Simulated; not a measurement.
**Field gradients at the nuclei in GePd under strain**

The cell is a structure deposited in the COD, relaxed with PBE at fixed cell and then changed (z compressed by 3 %, ions relaxed).

```cif
data_structure
_symmetry_space_group_name_H-M 'P 1'
_symmetry_Int_Tables_number 1
_cell_length_a 5.7820
_cell_length_b 3.4810
_cell_length_c 6.0712
_cell_angle_alpha 90.000
_cell_angle_beta 90.000
_cell_angle_gamma 90.000
_cell_volume 122.20
loop_
_atom_site_label
_atom_site_type_symbol
_atom_site_fract_x
_atom_site_fract_y
_atom_site_fract_z
_atom_site_occupancy
Ge1 Ge 0.81816 0.75000 0.57837 1
Ge2 Ge 0.18184 0.25000 0.42163 1
Ge3 Ge 0.68184 0.25000 0.07837 1
Ge4 Ge 0.31816 0.75000 0.92163 1
Pd5 Pd 0.99152 0.75000 0.18738 1
Pd6 Pd 0.00848 0.25000 0.81262 1
Pd7 Pd 0.50848 0.25000 0.68738 1
Pd8 Pd 0.49152 0.75000 0.31262 1
```

Atoms are numbered from 1 in the order listed; like atoms form one site, named after its first atom.

Method: Kohn–Sham DFT, PBE, plane waves and PAW, scalar-relativistic, 420 eV cutoff, Γ-centred 8×13×8 k-points, Fermi–Dirac smearing 0.05 eV.

V_zz is the principal component of the electric field gradient with the largest magnitude, η = (V_xx − V_yy)/V_zz and C_Q = eQV_zz/h.

⁷³Ge: I = 9/2, Q = -196.0 mb; Pd-105: I = 5/2, Q = 660.0 mb. Quadrupole moments are those of Pyykkö's year-2017 table.

| site | atoms (order as listed) | first shell | V_zz (10²¹ V/m²) | η | C_Q (MHz) |
| --- | --- | --- | --- | --- | --- |
| Ge | 1, 2, 3, 4 | 6 Pd at 2.48–2.58 Å, 2 Ge at 2.89 Å | -5.72 | 0.26 | 27.1 |
| Pd | 5, 6, 7, 8 | 6 Ge at 2.48–2.58 Å, 4 Pd at 2.87–2.99 Å | -2.69 | 0.36 | -42.9 |

The run finds no gap above 0.1 eV (a metal, or nearly one), so the gradients can move by 10 % or more with the k-mesh. Without spin–orbit coupling (the program notes it for Pd) the gradients can shift by some per cent, and by up to a factor of two, as the program warns. With these PAW files V_zz is typically within 2 to 3 % of all-electron values, but misses above 10 % occur on Pd. At this changed cell the PBE pressure is 13 GPa.

The relaxation (3 steps) took 3.1 min of wall time (2.9 min of CPU time) and 1.5 GiB at its peak, on 1 thread of Intel Xeon Platinum 8488C (Sapphire Rapids) (x86_64; 16 cores open to the job, memory cap 3.0 GiB, no GPU), a shared host with a load of 0.4 a core.
